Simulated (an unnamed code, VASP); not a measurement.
## One calculation of B2P, two programs

File INCAR:

```
SYSTEM = B2P
ALGO = Normal
EDIFF = 1E-6
EDIFFG = -0.04
ENCUT = 600
GGA = PE
IBRION = 2
ISIF = 3
ISMEAR = 0
LASPH = .True.
LCHARG = .False.
LREAL = .False.
LWAVE = .False.
NELM = 100
NSW = 90
PREC = Accurate
SIGMA = 0.1
```

Contents of KPOINTS:

```
k-points
0
Gamma
  6 6 6
  0 0 0
```

Contents of POSCAR:

```
B2P
1.0
    1.4448597500      0.8341901700      3.7054372000
   -1.4448597500      0.8341901700      3.7054372000
    0.0000000000     -1.6683803300      3.7054372000
B P
2 1
Direct
    0.4160641100      0.4160641100      0.4160641100
    0.5839358900      0.5839358900      0.5839358900
    0.0000000000      0.0000000000      0.0000000000
```

Input for the unnamed code:

```yaml
crystal:
  lattice:
    - [1.44485975, 0.83419017, 3.7054372]
    - [-1.44485975, 0.83419017, 3.7054372]
    - [0.0, -1.66838033, 3.7054372]
  atoms:
    - { symbol: B, position: [0.41606411, 0.41606411, 0.41606411] }
    - { symbol: B, position: [0.58393589, 0.58393589, 0.58393589] }
    - { symbol: P, position: [0.0, 0.0, 0.0] }
basis:
  ecutwfc: 420
kpoints:
  mp_grid: { grid: [6, 6, 6] }
hamiltonian:
  xc: pbe
scf:
  occupations: { method: gaussian, width: 0.1 }
  lower_state_search: "off"
output:
  forces: true
  stress: true
  eigenvalues: true
relax:
  adjacent_minimum: "off"
  f_tol: 0.04
  max_steps: 70
  cell: { stress_tol: 0.4 }
```

Alike in both runs: task relaxation of cell and atoms; functional PBE; k mesh 6 × 6 × 6; occupations gaussian, width 0.1 eV; no spin polarisation.

|  | VASP | unnamed code |
| --- | --- | --- |
| version | VASP 6.6.1 | unnamed code |
| potentials or method | VASP PAW PBE potentials, release 64 (B, P) | scalar-relativistic, plane waves, PAW |
| plane-wave cutoff (eV) | 600 | 420 |
| valence electrons in the cell | 11 | 11 |

The unnamed code gave:

| Item | Value |
| --- | --- |
| gap on the k mesh at the Fermi level, each at its own relaxed structure (eV) | none |
| relaxed volume (Å³/atom) | 10.37 |
| relaxed cell length with the largest relative difference (Å) | 4.315 |
| energy change over the relaxation (meV/atom) | -418 |

Problem. Which values does VASP return?

Solution. gap on the k mesh at the Fermi level, each at its own relaxed structure (eV): none; relaxed volume (Å³/atom): 10.36; relaxed cell length with the largest relative difference (Å): 4.311; energy change over the relaxation (meV/atom): -414.

A gap of «none» marks a metal or a gap that the smearing closes.

Caveats: the k mesh is coarse (spacing up to 0.43 Å⁻¹), so the values aren't converged; the volume moved by over 15 % (VASP).

Cost of the runs:

- unnamed code: 17 s of wall time on 1 thread of an AMD EPYC (Zen 3), started by `dft run input.yaml --threads 1 --pin off --max-ram 2560MiB --backend cpu --events-out ev --progress --plain --runs-dir out`.

Each time is that of a single run on a shared host, so it is rough. The unnamed code's time covers its whole relaxation, of 10 steps. The unnamed code was a development build. These times show the scale of the cost.
